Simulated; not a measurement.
**EuN: one geometry, two states**

Aim: solve EuN (a cell strained and shaken away from equilibrium) from each of its saved states, at one geometry and mesh, and see which is lowest and how they differ.

Computed, not measured: unnamed code, DFT, PBE, plane waves, PAW.

## 1. Geometry

Cell: a = 3.511 Å, b = 3.525 Å, c = 3.532 Å, α = 58.01°, β = 58.92°, γ = 59.59°. Nearest neighbours (Å): Eu1: 6 N at 2.28 to 2.60; N2: 6 Eu at 2.28 to 2.60.

As a file:

```
Eu N
1.0
     0.03398    2.49642    2.46865
     2.52567    0.04391    2.45872
     2.51638    2.47720    0.05320
Eu N
1 1
Direct
  0.01083 0.04998 0.93473
  0.49076 0.50336 0.49204
```

The states: A, no atom with a moment over 0.3 μB (no spin polarisation); B, Eu1 up, N2 down (collinear spin). Each run reads its own saved solution as saved_state.

## 2. Run from state A

Input file input.yaml:

```yaml
crystal:
  lattice:
    - [0.033977, 2.496421, 2.468649]
    - [2.525667, 0.043906, 2.458719]
    - [2.516376, 2.4772, 0.053197]
  atoms:
    - { symbol: Eu, position: [0.010835, 0.049981, 0.934727] }
    - { symbol: "N", position: [0.490762, 0.503365, 0.492037] }
kpoints:
  mp_grid: { grid: [6, 6, 6], shift: [0.0, 0.5, 0.0] }
magnetization:
  spin_polarized: false
scf:
  occupations: { method: fermi_dirac }
  lower_state_search: "off"
  max_iter: 200
hamiltonian:
  pseudopotentials: { kind: paw }
  xc: pbe
basis:
  ecutwfc: 420
  fft_grid_basis: typed
output:
  forces: true
  stress: true
  eigenvalues: true
  bader: true
  populations: true
  elf: true
  write_potential: true
  volumetric_format: npy
  dos:
    e_range: [-12, 8]
    de: 0.05
    projected: { site_lists: { Eu: [Eu], "N": ["N"] } }
checkpoint:
  read: saved_state
```

## 4. Run from state B

input.yaml, as its differences from that of step 2:

```diff
@@ -11,3 +11,3 @@
 magnetization:
-  spin_polarized: false
+  spin_polarized: true
 scf:
```

(Steps that only read results are left out.)

What does the calculation give? Wanted: for each run, free energy; largest site moment; size of the net moment; gap; pressure; largest force.

**Answer**, as computed:

| state | free energy (meV/atom) | largest site moment (μB) | size of the net moment (μB/cell) | gap (eV) | pressure (GPa) | largest force (eV/Å) | SCF cycles |
| --- | --- | --- | --- | --- | --- | --- | --- |
| A | 2847.0 | – | – | metal | -0.8 | 0.54 | 11 |
| B | 0.0 | 6.01 | 6.00 | half-metal | 9.8 | 0.65 | 9 |

What this shows: State B wins by 2847.0 meV per atom over A. They differ in kind: A is a metal, B is a half-metal. At the same volume their pressures differ by 10.5 GPa. Not all runs allow spin: where it is off, the gap in energy is mostly the cost of forbidding moments, not two ends of one search.

Caveats: an open f shell without a U or exact exchange, whose levels then sit too near the Fermi level; open f shell without moments; the k mesh is coarse for a cell without a gap.

Timing: of two timed runs behind this (inputs of 2 atoms), the shorter took 15 s of wall time and the longer 17 s, on one thread (processor not recorded). The program was a development build.
